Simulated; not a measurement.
## GeCl₅ (P-3m1) at 2 levels of theory

One geometry, relaxed with PBE; plane waves with PAW potentials, scalar-relativistic. No spin polarisation. Gaps are the least over mesh and band path; pressure is positive in compression.

Space group P-3m1 (No. 164). a = 7.936 Å, b = 7.936 Å, c = 10.649 Å, α = 90.00°, β = 90.00°, γ = 120.00°
```
atom  site  symmetry       x       y       z
  Ge    2d       3m. 0.3333  0.6667  0.2769
  Cl    2c       3m. 0.0000  0.0000  0.0940
  Cl    6i       .m. 0.0401  0.5200  0.2096
  Cl    2d       3m. 0.3333  0.6667  0.4776
```

```
level  cutoff (eV)  k mesh  gap (eV)  pressure (GPa)
  PBE          420   6×6×2      2.87             0.0
```

**Question.** What comes out on the same cell with r2SCAN?

**Answer.**
| level | cutoff (eV) | k mesh | gap (eV) | pressure (GPa) |
| --- | --- | --- | --- | --- |
| r2SCAN | 500 | 6×6×2 | 3.27 | -0.8 |

The cell holds layers, chains or molecules and no dispersion correction was added, so their binding is poorly described.

It was reached by relaxing an invented guess, and it needn't be the stable form of this composition.

Wall time of the runs with 12 atoms in the input, where recorded: PBE cell relaxation (2 runs), 58 to 60 s each; PBE single point, 3.3 min; r2SCAN single point, 6.3 min. They ran on one thread of Arm Neoverse V2. The times give a sense of scale, and aren't a controlled comparison. The hosts were shared, and the program was a development build.
